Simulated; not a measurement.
An input:

```yaml
crystal:
  lattice:
    - [14.0, 0.0, 0.0]
    - [0.0, 14.4, 0.0]
    - [0.0, 0.0, 14.8]
  atoms:
    - { symbol: Os, position: [0.5, 0.5, 0.5], spin: 6.0 }
  symmetry: { detect: false, time_reversal: true }
hamiltonian:
  xc: r2scan
  pseudopotentials:
    kind: paw
    paw:
      Os: "pseudopotentials/Os.paw"
basis:
  ecutwfc: 500
  fft_grid_basis: typed
kpoints:
  mp_grid: { grid: [1, 1, 1], shift: [0, 0, 0] }
magnetization:
  spin_polarized: true
scf:
  occupations: { method: fermi_dirac, width: 0.01 }
```

Output

```
Warning: where an SCF of this run starts from atoms to list the orders of its open shells, Os (site 0, from 0) starts with 4.00 μB on its 5d shell, in the place of the 6.00 μB that the deck gives it: its open shells can hold no more by Hund's first rule. To start from spheres of the given moment, type scf.initial_density.shell_occupations: []
Engine: dft, x86_64-unknown-linux-gnu
Pseudopotentials: kind: paw
Pseudopotential: Os, paw, valence charge 16, recommended cutoff 500 eV (meta_gga) 
Functional definition: r2SCAN
  parameter k0 = 0.174
  parameter k1 = 0.065
  parameter a1 = 4.9479
  exchange = r2scan_x(k0 = k0, k1 = k1, a1 = a1)
  correlation = r2scan_c
Crystal: 1 atoms, lattice volume = 2983.680 Å³
Basis set: ecut = 500 eV, 75747 PW (Γ), exchange–correlation on 432×432×432 points (64 copies of the dense FFT grid, shifted against one another)
Bands: 15, of which v1, the nominal top of the filled ones, is band 8 counted from 1 (7 counted from 0)
Symmetry: 1 space group operations
k-points: 1
Non-local potential: Os, projectors of the file, l = 0: 3, l = 1: 2, l = 2: 2, l = 3: 1
PAW form: soft (Blöchl's): semilocal exchange-correlation on the pseudo side does not see the compensation charge
PAW frozen core: Os, regenerated for the run's functional (the file was generated under x = pbe(κ = 0.804, μ = 0.2195149727645171), c = pbe(β = 0.06672455060314922))
PAW one-centre angular grid: Os, 590 points (default); XC on 160 Gauss nodes
Initial density: superposition of atomic densities (neutral atoms: chi_scale 0, normalization atom)
Starting moments: Σ|m| = 6 μB on 1 of 1 site
Initial wavefunctions: pseudopotential atomic-orbital guess
Functional: x = r2scan, c = r2scan; τ floored in thin density (d = 2e-4 eV/Å³)
iter 1 solved again at ethr=8.22e-4 eV; its pass at ethr=3.10e-3 eV (dr2=1.31e-1 eV) is discarded
SCF iter   1: F=—  HF=-11388.873868 eV  |F-HF|=—  |Δ(HF+E_count)|=         —  Δρ=3.72e-3 (↑1.08e-3 ↓3.72e-3)  dr2=1.31e-1  dr2_τ=1.42e-2  dr2_m=1.07e-1  M=4.000 μB ∫|m|=4.045 μB  β_m=1.00  ethr=8.22e-4  ⟨swp⟩=2.0  Hψ=274  notcnv=0
Mixer restart at iter 1: flushing history
SCF iter   2: F=—  HF=-11389.644478 eV  |F-HF|=—  |Δ(HF+E_count)|=         —  Δρ=5.17e-3 (↑1.14e-3 ↓5.17e-3)  dr2=4.07e-1  dr2_τ=2.27e-2  dr2_m=1.68e-1  M=4.000 μB ∫|m|=4.080 μB  β_m=1.00  ethr=8.20e-4  ⟨swp⟩=2.5  Hψ=63  notcnv=0
spin=Collinear: Resta preconditioning applied to the charge; magnetization (m = ρ↑ − ρ↓) channel mixes plain (no charge-response kernel on spin).
SCF iter   3: F=—  HF=-11389.443897 eV  |F-HF|=—  |Δ(HF+E_count)|=   2.01e-1  Δρ=8.53e-4 (↑8.53e-4 ↓5.25e-4)  dr2=2.45e-2  dr2_τ=2.78e-3  dr2_m=5.13e-3  M=4.000 μB ∫|m|=4.092 μB  β_m=1.00  ethr=3.13e-4  ⟨swp⟩=4.5  Hψ=101  notcnv=0  defer=2
...
SCF iter  22: F=—  HF=-11389.512067 eV  |F-HF|=—  |Δ(HF+E_count)|=   3.62e-6  Δρ=8.81e-6 (↑4.11e-6 ↓8.81e-6)  dr2=2.49e-6  dr2_τ=1.61e-7  dr2_m=4.08e-7  M=4.000 μB ∫|m|=4.099 μB  β_m=1.00  ethr=7.16e-10  ⟨swp⟩=5.0  Hψ=110  notcnv=0  defer=2  κ⁻¹=7.1e-4(r=7)
SCF iter  23: F=—  HF=-11389.512059 eV  |F-HF|=—  |Δ(HF+E_count)|=   8.43e-6  Δρ=2.59e-5 (↑8.65e-6 ↓2.59e-5)  dr2=1.25e-5  dr2_τ=1.17e-6  dr2_m=4.50e-6  M=4.000 μB ∫|m|=4.099 μB  ethr=7.16e-10  ⟨swp⟩=3.0  Hψ=177  notcnv=0
Mixer restart at iter 23: flushing history
iteration 23: the SCF's residuals had fallen too slowly under its mixing. It goes on by minimising its free energy, and can end on another state than longer mixing would; under `scf.algorithm: density_mixing` no SCF does so, but by `scf.convergence.dm_fallback`
SCF iter  24: F=—  HF=-11389.512075 eV  |F-HF|=—  |Δ(HF+E_count)|=   1.57e-5  Δρ=5.00e-6 (↑5.00e-6 ↓3.13e-6)  dr2=1.91e-6  dr2_τ=8.80e-8  dr2_m=1.26e-7  M=4.000 μB ∫|m|=4.099 μB  ethr=7.16e-10  ⟨swp⟩=14.5  Hψ=291  notcnv=0
SCF iter  25: F=-11389.512076 eV  HF=-11389.512076 eV  |F-HF|=2.99e-8  |Δ(HF+E_count)|=   1.42e-6  Δρ=9.33e-7 (↑9.33e-7 ↓8.10e-7)  dr2=1.97e-8  dr2_τ=3.46e-9  dr2_m=7.80e-9  M=4.000 μB ∫|m|=4.099 μB  ethr=6.25e-10  ⟨swp⟩=5.5  Hψ=151  notcnv=0
SCF iter  26: F=-11389.512076 eV  HF=-11389.512076 eV  |F-HF|=2.99e-8  |Δ(HF+E_count)|=  6.91e-11  Δρ=9.34e-7 (↑9.34e-7 ↓8.09e-7)  dr2=1.96e-8  dr2_τ=3.46e-9  dr2_m=7.85e-9  M=4.000 μB ∫|m|=4.099 μB  ethr=1.23e-10  ⟨swp⟩=2.0  Hψ=124  notcnv=0
SCF 1 converged in 26 iterations: F = -11389.512076 eV  dr2 = 1.96e-8
at 4 of the mixer's solves, the last at iteration 22, it left a direction of its history that read negative out of its fit and stepped the other way along it
WARN: iteration 26: the free energy's least curvature, by which a run leaves a close that is no minimum, was not read, or the SCF from beside it or across a barrier not made, at this close: the run had been asked to end by then. Run the deck again, in a run directory of its own, to have that done
SCF converged after 26 iterations
Stability not told: the lowest value that the SCF's own minimisation read on its close, 1.1e-1 (residual 2.4e-3), is positive but too near zero to vouch for directions that it does not look along, and a probe of this close did not settle it: no lower mode is shown, and none is ruled out
Magnetization: 4.0000 μB (10.0000 up, 6.0000 down)
Absolute magnetization: 4.0989 μB (∫|ρ↑−ρ↓|, with the PAW one-centre terms)
Spin contamination: 0.0163 ħ² per cell (⟨S²⟩ above its minimum at these occupations)
Per-site moments (μB) at R_I (Å): [(4.00002255300719, 5.775)]
Free energy (F): -11389.512076 eV
Harris-Foulkes:  -11389.512076 eV  (|F-HF|=2.99e-8)
Internal energy: -11389.512076 eV  (E = F + TS)
E sigma→0 (E₀):  -11389.512076 eV
Fermi energy:    -4.260955 eV
--- Per-component energies (eV) ---
  E_band       = -544.208149
  E_kinetic    = 557.975150
  E_local      = -3999.109772  (includes V_loc(G=0)·N_el)
  E_nonlocal   = 1.322187
  E_hartree    = 1700.150644
  E_xc         = -246.973866
  E_vxc        = -308.068935  (∫ρ·V_xc dr)
  E_paw        = -9039.517614  (= ΣΔE_a)
  E_vpaw       = -216.927717  (= ΣTr[D̂ρ^β])
  E_aug_tail   = -0.000148  (compensation charges beyond the density's cutoff)
  E_vtau       = 20.297299  (kinetic-family band-sum trace: ∫τ·v_τ [+ j·A + Jᵃ·Aᵃ] dr)
  E_ewald      = -362.973644
  E_core_change = -0.385013  (= ΣΔE_core)
  E_smearing   = -0.000000  (= −TS)
  E_closure    = -0.000000  (closes the sum)
  Σ components = -11389.512076   (vs F -11389.512076, Δ=0.00e0)
--- Band table (eV) ---
  k-point 0 ↑: bands = ["-93.4975", "-53.3676", "-52.1983", "-52.1979", "-7.9771", "-7.5941", "-7.5939", "-6.9488", "-6.2892", "-5.8412", "-1.4009", "-0.7978", "-0.7958", "0.1097", "0.7801"]
  k-point 0 ↓: bands = ["-91.4370", "-50.1524", "-49.6166", "-49.6165", "-5.0076", "-4.8724", "-3.6495", "-3.5086", "-3.5084", "-3.0088", "-0.3940", "-0.3910", "0.0534", "0.2133", "0.8458"]
Error: SIGTERM received: cancelled ahead of the end of the searches for a lower state and the checks behind the self-consistent cycle: the result that stood is reported, with what was made of it, and may lie above the state on which the run would have ended. A resume of goes on from the state saved last, or from a result that was left at `state.next`, and makes the searches and checks that nothing else bars: give the resume the same folder of runs
Name the folder of runs with --runs-dir
```

The calculation hadn't finished when its time ran out.

Time and hardware: the run behind this was stopped at its time limit after 20 min of wall time on 4 threads of Intel Xeon Platinum 8259CL (Skylake/Cascade Lake). The command was `dft run input.yaml --threads 4 --pin off --max-ram 10240MiB --backend cpu --events-out ev --progress --plain --runs-dir out`. The host was shared, so the time is rough. The program was a development build.
